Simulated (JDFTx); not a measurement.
Crystal: CuO.

```xyz
2
Lattice="2.5526 0.0000 0.0000 0.0000 2.5526 0.0000 0.0000 0.0000 2.5526" Properties=species:S:1:pos:R:3 pbc="T T T"
Cu    0.0000    0.0000    0.0000
O     1.2763    1.2763    1.2763
```

Measurements of this composition are mostly on another form, of space group No. 15.

| Item | Value |
| --- | --- |
| Program | JDFTx 1.7.0 (patched build) |
| Task | relaxation of cell and atoms |
| Functional | PBE |
| Potentials or basis | PseudoDojo-SR-PBE-0.5-stringent with smoothed tails |
| Cutoff | 1415 eV |
| Density cutoff | 11320 eV |
| k mesh | 6 × 6 × 6 |
| Occupations | fermi-dirac, width 0.05 eV |
| Spin | no spin polarisation |

At the start: pressure 20.8 GPa; volume 8.32 Å³/atom.

Q: Where does the relaxation end?

A: Over 6 steps the energy falls by 48.7 meV/atom and the volume is 9.13 Å³/atom (+9.7 %); space group Pm-3m (No. 221, to 0.05 Å).

Step by step:
```csv
step,energy change (eV),largest force (eV/Å),pressure (GPa),volume (Å³)
1,0.0000,0.0000,20.82,16.63
2,-0.0208,0.0000,18.14,16.80
3,-0.0960,0.0000,2.21,18.04
4,-0.0974,0.0000,0.31,18.22
5,-0.0974,0.0000,-0.02,18.25
6,-0.0974,0.0000,0.02,18.25
```

Final structure:
```cif
data_structure
_symmetry_space_group_name_H-M 'P 1'
_symmetry_Int_Tables_number 1
_cell_length_a 2.6328
_cell_length_b 2.6328
_cell_length_c 2.6328
_cell_angle_alpha 90.000
_cell_angle_beta 90.000
_cell_angle_gamma 90.000
_cell_volume 18.25
loop_
_atom_site_label
_atom_site_type_symbol
_atom_site_fract_x
_atom_site_fract_y
_atom_site_fract_z
_atom_site_occupancy
Cu1 Cu 0.00000 0.00000 0.00000 1
O1 O 0.50000 0.50000 0.50000 1
```

Caveat: the k mesh is coarse (spacing up to 0.41 Å⁻¹), so the values aren't converged; the plane waves are those of the starting cell, so after so large a change of volume the result is rough; an odd number of electrons without spin polarisation forces a metal; a magnetic or distorted state may lie lower; the run has no spin polarisation.

Cost: the PBE cell relaxation behind this (2 atoms in its input) needed 1.8 min of wall time on one thread of Arm Neoverse V1. The command was `jdftx -c 1 -i CuO.in -o CuO.out`. The host was shared, so the time is rough.
